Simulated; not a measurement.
## What a trial cell of PtS relaxes into

Method: DFT PBE, scalar-relativistic, plane waves, PAW. Cutoff 420 eV, Γ-centred k mesh, Gaussian smearing, no spin polarisation in the final step.

PtS was placed on the zinc blende structure type (F-43m, No. 216), with Pt in place of Zn, at a guessed volume.

```
CELL_PARAMETERS angstrom
0.00000 2.63128 2.63128
2.63128 0.00000 2.63128
2.63128 2.63128 0.00000
ATOMIC_POSITIONS crystal
Pt 0.00000 0.00000 0.00000
S 0.75000 0.75000 0.75000
```

Steps on the 6×6×6 mesh (2 atoms). 4 of 4 steps are shown, and the free energy counts from the last. Trial steps that were taken back and renewals of the plane-wave basis can be among the rows.

| step | ΔF (meV/atom) | V (Å³/atom) | P (GPa) |
| --- | --- | --- | --- |
| 1 | 58.1 | 18.22 | 12.32 |
| 2 | 1.1 | 19.66 | 1.24 |
| 3 | 0.4 | 19.83 | 0.19 |
| 4 | 0.0 | 19.83 | 0.18 |

A final relaxation ran on a 18×18×18 mesh. The relaxed crystal, F-43m (No. 216):

Space group F-43m (No. 216). a = 5.416 Å, b = 5.416 Å, c = 5.416 Å, α = 90.00°, β = 90.00°, γ = 90.00°
```tsv
atom	site	symmetry	x	y	z
Pt	4a	-43m	0.0000	0.0000	0.0000
S	4c	-43m	0.2500	0.2500	0.2500
```

```yaml
Volume_per_atom: 19.85 Å³
Density: 9.50 g/cm³
Energy_over_the_elements: 0.02 eV/atom
Gap_on_the_18×18×18_mesh: 0 eV (a metal)
```

Formation energies are uncorrected and refer to the elements' standard structures at the same level.

The final run used a 18×18×18 mesh on its 2-atom cell and 0.10 eV smearing. The k mesh leaves about 4 meV/atom of noise in metals. Spin–orbit coupling is left out.

A structure relaxed within its symmetry needn't be a true minimum.

Cost: 3 runs of about 0.96 core-minutes in all, on Intel Xeon Platinum 8259CL (Skylake/Cascade Lake) (shared hosts).